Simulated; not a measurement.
## Is this Sn2Pb3S5 stable against decomposition?

All numbers below come from DFT PBE, scalar-relativistic, plane waves, PAW. Settings: cutoff 420 eV, Γ-centred meshes spaced at most about 0.3 Å⁻¹ (2π included), Gaussian smearing. No spin polarisation.

Energies over the elements count from the elements' standard structures at the same level, with no fitted energy shifts. The references include grey tin.

All energies are static (0 K, no zero-point motion). Weakly bound directions are ill-defined at this level, which has no dispersion term (SnS Pnma). Spin–orbit coupling, which can matter for Pb, is left out. The reference form of S is held partly by dispersion forces, which this level lacks.

The competitors are the elements and 8 reference phases of this chemical system (from databases or known types: PbS, PbS2, Sn2S3, Sn3Pb, SnPb, SnPb3, SnS, SnS2), relaxed at the same level; other known phases may be missing.

The candidate was reached from: Sn and Pb ordered on rock salt sites.

```
CELL_PARAMETERS angstrom
2.10250 1.21388 17.17588
-2.10250 1.21388 17.17588
0.00000 -2.42776 17.17588
ATOMIC_POSITIONS crystal
Sn 0.89965 0.89965 0.89965
Sn 0.10035 0.10035 0.10035
Pb 0.70069 0.70069 0.70069
Pb 0.29931 0.29931 0.29931
Pb 0.50000 0.50000 0.50000
S 0.40161 0.40161 0.40161
S 0.00000 0.00000 0.00000
S 0.59838 0.59838 0.59838
S 0.20090 0.20090 0.20090
S 0.79910 0.79910 0.79910
```

Task: Where does it stand against these competitors?

Result: Not stable. Its formation energy is -0.491 eV/atom. The lowest competing mixture at this composition is this:

```tsv
phase	space group	source	share of atoms	ΔE_f (eV/atom)
PbS	Fm-3m (No. 225)	COD	0.6000	-0.550
SnS	Pnma (No. 62)	COD	0.4000	-0.457
```

The mixture lies at -0.513 eV/atom, and the candidate lies 22 meV/atom above it. The candidate matches no cell in the subsets of the Crystallography Open Database and the Materials Project at hand. Such a margin is small enough for a metastable phase. Whether it is a true minimum wasn't tested by phonons.
